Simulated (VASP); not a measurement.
# CdO (Pm-3m) in VASP: a series of runs, part 2 of 2

VASP 6.6.1. Earlier steps stand in the parts before.

**5. Relaxation of cell and atoms, LDA, target pressure 150 GPa, at which the enthalpy is minimised**

This run uses another cell than the first one, of 8.11 Å³/atom, 0.758 times its volume.

The input, INCAR:

```
ALGO = Normal
EDIFF = 1E-7
EDIFFG = -0.002
ENCUT = 520
IBRION = 2
ISIF = 3
ISMEAR = 0
LASPH = T
LCHARG = F
LREAL = F
LWAVE = F
NELM = 100
NSW = 80
PREC = Accurate
PSTRESS = 1500
SIGMA = 0.1
```

The input, KPOINTS:

```
k-points
0
Gamma
  14 14 14
```

The input, POSCAR:

```
CdO                                     
1.0
    2.5316619548      0.0000000000      0.0000000000
    0.0000000000      2.5316619548     -0.0000000000
    0.0000000000     -0.0000000000      2.5316619548
  Cd              O             
     1     1
Direct
     0.0000000000000000    0.0000000000000000    0.0000000000000000
     0.5000000000000000    0.5000000000000000    0.5000000000000000
```

Potentials or basis: VASP PAW LDA potentials, release 64 (Cd, O).

Command:

```bash
cat potpaw_LDA.64/Cd/POTCAR potpaw_LDA.64/O/POTCAR > POTCAR
mpirun -np 1 vasp_std > vasp.out
```

OUTCAR:

```text
EDIFF = 1E-7
   EDIFFG = -0.002
   ENCUT = 520
   IBRION = 2
   ISIF = 3
   ISMEAR = 0
   LASPH = T
   LREAL = F
   NELM = 100
   NSW = 80
   PREC = Accurate
   PSTRESS = 1500

 ion  position               nearest neighbor table
   1  0.000  0.000  0.000-   2 2.19   2 2.19   2 2.19   2 2.19   2 2.19   2 2.19   2 2.19   2 2.19

   2  0.500  0.500  0.500-   1 2.19   1 2.19   1 2.19   1 2.19   1 2.19   1 2.19   1 2.19   1 2.19

  LATTYP: Found a simple cubic cell.
 ALAT       =     2.5316619548

  Lattice vectors:

 A1 = (   2.5316619548,   0.0000000000,   0.0000000000)
 A2 = (   0.0000000000,   2.5316619548,   0.0000000000)
 A3 = (   0.0000000000,   0.0000000000,   2.5316619548)

Analysis of symmetry for initial positions (statically):
=====================================================================
 Subroutine PRICEL returns:
 Original cell was already a primitive cell.

 Routine SETGRP: Setting up the symmetry group for a
 simple cubic supercell.

 Subroutine GETGRP returns: Found 48 space group operations
 (whereof 48 operations were pure point group operations)
 out of a pool of 48 trial point group operations.

The static configuration has the point symmetry O_h .

Analysis of symmetry for dynamics (positions and initial velocities):
=====================================================================
 Subroutine PRICEL returns:
 Original cell was already a primitive cell.

 Routine SETGRP: Setting up the symmetry group for a
 simple cubic supercell.

 Subroutine GETGRP returns: Found 48 space group operations
 (whereof 48 operations were pure point group operations)
 out of a pool of 48 trial point group operations.

The dynamic configuration has the point symmetry O_h .

 Subroutine INISYM returns: Found 48 space group operations
 (whereof 48 operations are pure point group operations),
 and found     1 'primitive' translations

----------------------------------------------------------------------------------------
[... 130 lines left out ...]
 NGX is ok and might be reduce to    20
   NGX =  9   NGY =  9   NGZ =  9

--------------------------------------- Ionic step        1  -------------------------------------------

 number of electron      17.9999999 magnetization

 Free energy of the ion-electron system (eV)
  ---------------------------------------------------
  ext. energy  EPLUGINS =         0.00000000
  ---------------------------------------------------
  free energy    TOTEN  =        -6.25003276 eV

  energy without entropy =       -6.25003273  energy(sigma->0) =       -6.25003275

------------------------ aborting loop because EDIFF is reached ----------------------------------------

  FORCE on cell =-STRESS in cart. coord.  units (eV):
  Direction    XX          YY          ZZ          XY          YZ          ZX
  --------------------------------------------------------------------------------------
  -------------------------------------------------------------------------------------
  Total       15.1978454     15.1978454     15.1978454      0.0000000      0.0000000     -0.0000000
  in kB     1500.6363425   1500.6363425   1500.6363425      0.0000000      0.0000000     -0.0000000
  external PRESSURE =       0.6363425 kB  Pullay stress =    1500.0000000 kB
[... 63 lines left out ...]
--------------------------------------- Ionic step        3  -------------------------------------------

 number of electron      17.9999999 magnetization

 Free energy of the ion-electron system (eV)
  ---------------------------------------------------
  ext. energy  EPLUGINS =         0.00000000
  ---------------------------------------------------
  free energy    TOTEN  =        -6.25130371 eV

  energy without entropy =       -6.25130368  energy(sigma->0) =       -6.25130370

 E-fermi :   7.6654     XC(G=0): -15.1588

 val. band max:        7.3631459299   @ k =   0.5000   0.0000   0.0000
 cond. band min:       7.9375859922   @ k =   0.0000   0.0000   0.0000
 fundamental gap:      0.5744400623
 Fermi energy:         7.6654239634

 k-point     1 :       0.0000    0.0000    0.0000
  band No.  band energies     occupation
      1     -13.7887      2.00000
      2      -3.3818      2.00000
      3      -3.3818      2.00000
      4       0.4235      2.00000
      5       0.4235      2.00000
      6       0.4235      2.00000
      7       4.7268      2.00000
      8       4.7268      2.00000
      9       4.7268      2.00000
     10       7.9376      0.00012
     11      24.0998      0.00000
     12      24.0998      0.00000
     13      29.1334      0.00000
[... 354 lines left out ...]
  band No.  band energies     occupation
      1     -11.9440      2.00000
      2      -3.3530      2.00000
      3      -2.2277      2.00000
      4      -1.3783      2.00000
      5      -1.0641      2.00000
      6       0.0013      2.00000
      7       2.3200      2.00000
      8       4.3387      2.00000
      9       6.7151      2.00000
     10      13.7545      0.00000
     11      18.4878      0.00000
     12      22.4219      0.00000
     13      24.6857      0.00000

 [... further k-points ...]
[... 5 lines left out ...]
  --------------------------------------------------------------------------------------
  -------------------------------------------------------------------------------------
  Total       15.1919482     15.1919482     15.1919482      0.0000000     -0.0000000     -0.0000000
  in kB     1499.9285842   1499.9285842   1499.9285842      0.0000000     -0.0000000     -0.0000000
  external PRESSURE =      -0.0714158 kB  Pullay stress =    1500.0000000 kB
[... 21 lines left out ...]
  energy  without entropy=       -6.2513036826  energy(sigma->0) =       -6.25130370

  enthalpy is  TOTEN    =         8.9413677781 eV   P V=       15.1926714870

 reached required accuracy - stopping structural energy minimisation
```

OSZICAR:

```text
N       E                     dE             d eps       ncg     rms          rms(c)
DAV:   1     0.120758565978E+03    0.12076E+03   -0.11447E+04  3440   0.156E+03
[... 20 lines left out ...]
   2 F= 0.89413736E+01 E0= 0.89413736E+01  d E =0.555282E-05
       N       E                     dE             d eps       ncg     rms          rms(c)
DAV:   1    -0.625132392534E+01    0.57890E-02   -0.45405E-04  3280   0.361E-01    0.346E-02
DAV:   2    -0.625130624215E+01    0.17683E-04   -0.32665E-05  3465   0.111E-01    0.212E-02
DAV:   3    -0.625130388560E+01    0.23565E-05   -0.54117E-06  3690   0.481E-02    0.137E-02
DAV:   4    -0.625130370544E+01    0.18016E-06   -0.32592E-07  3193   0.759E-03    0.146E-03
DAV:   5    -0.625130370896E+01   -0.35202E-08   -0.15024E-08  1590   0.150E-03
   3 F= 0.89413678E+01 E0= 0.89413678E+01  d E =-.270088E-06
```

It took 14 s on 1 thread of Intel Xeon 6975P-C (Granite Rapids), shared host; peak memory 0.14 GiB.

What came out:

```
Free energy                                            : -6.2513 eV
Energy change on relaxing (the enthalpy is what falls) : -0.6 meV/atom
Ionic steps                                            : 3
Pressure after relaxing                                : 150.0 GPa
Band gap on the k mesh                                 : 0.57 eV, indirect (least direct gap 3.21 eV)
```

The path:
| step | energy change (eV) | largest force (eV/Å) | pressure (GPa) | volume (Å³) |
| --- | --- | --- | --- | --- |
| 1 | 0.0000 | 0.0000 | 150.06 | 16.23 |
| 2 | -0.0071 | 0.0000 | 149.71 | 16.23 |
| 3 | -0.0013 | 0.0000 | 149.99 | 16.23 |

Final structure:
```xyz
2
Lattice="2.5317 0.0000 0.0000 0.0000 2.5317 0.0000 0.0000 0.0000 2.5317" Properties=species:S:1:pos:R:3 pbc="T T T"
Cd    0.0000    0.0000    0.0000
O     1.2659    1.2659    1.2659
```

Levels at points of the mesh, in eV from the valence-band top:
| k point | band 5 | band 6 | band 7 | band 8 | band 9 | band 10 | band 11 | band 12 | band 13 |
| --- | --- | --- | --- | --- | --- | --- | --- | --- | --- |
| (0.00, 0.00, 0.00) | -6.94 | -6.94 | -2.64 | -2.64 | -2.64 | 0.57 | 16.74 | 16.74 | 21.77 |
| (0.50, 0.00, 0.00) | -9.01 | -6.80 | -4.80 | 0.00 | 0.00 | 6.43 | 9.06 | 14.63 | 17.98 |
| (0.50, 0.50, 0.00) | -7.10 | -7.09 | -7.09 | -5.95 | -1.44 | 5.44 | 12.02 | 12.02 | 18.39 |
| (0.50, 0.50, 0.50) | -5.87 | -5.87 | -0.53 | -0.53 | -0.53 | 6.07 | 6.07 | 6.07 | 15.93 |

Caveat: the cell is relaxed towards a set pressure, so the enthalpy falls and the energy may rise. Expect the measured gap to be larger: semilocal functionals such as LDA lack the derivative discontinuity.
